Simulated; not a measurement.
All numbers below come from DFT PBE, scalar-relativistic, plane waves, PAW. Settings: cutoff 420 eV, Γ-centred meshes spaced at most about 0.3 Å⁻¹, and about 0.25 Å⁻¹ or finer for metals (2π included), Gaussian smearing. No spin polarisation.

All energies are static (0 K, no zero-point motion).

Two relaxed structures of Te4O:

A.

```
CELL_PARAMETERS angstrom
-3.20627 3.20627 3.20627
3.20627 -3.20627 3.20627
3.20627 3.20627 -3.20627
ATOMIC_POSITIONS crystal
Te 0.42922 0.42922 0.42922
Te 0.57078 0.00000 0.00000
Te 0.00000 0.00000 0.57078
Te 0.00000 0.57078 0.00000
O 0.00000 0.00000 0.00000
```

B.

```
CELL_PARAMETERS angstrom
-3.14252 3.14252 3.59554
3.14252 -3.14252 3.59554
3.14252 3.14252 -3.59554
ATOMIC_POSITIONS crystal
Te 0.75000 0.25000 0.50000
Te 0.25000 0.75000 0.50000
Te 0.28322 0.28322 0.00000
Te 0.71678 0.71678 0.00000
O 0.00000 0.00000 0.00000
```

Question: Which is lower in energy, and by how much?

Answer: B is lower, by 78 meV/atom. A has space group I-43m (No. 217), 26.4 Å³/atom and no gap on its mesh; B has space group I4/mmm (No. 139), 28.4 Å³/atom and no gap. Counting Te atoms around O (those within 1.25 times the shortest such distance or 1.15 times the sum of covalent radii), A has O 4 and B has O 2. The lower one is the more open, so pressure narrows the difference. In A, around Te lies 1 O at 2.38 Å; O is surrounded by 4 Te at 2.38 Å. In B, Te on a site of symmetry -4m2 has 4 Te at 3.15 Å, 2 Te at 3.60 Å and 4 O at 3.62 Å; around Te on a site of symmetry 4mm lie 1 O at 2.04 Å and 5 Te at 3.12–3.15 Å; O has 2 Te at 2.04 Å and 8 Te at 3.62 Å. Both come from invented guesses. The lowest form computed isn't among them: it has space group P4/mmm (No. 123), 28.5 Å³/atom and lies 119 meV/atom below the best shown.

Spin–orbit coupling, which can matter for Te, is left out. Cells relaxed within their symmetry can be saddle points. Some types were kept out of the candidates beforehand, so the set may lack a known form.
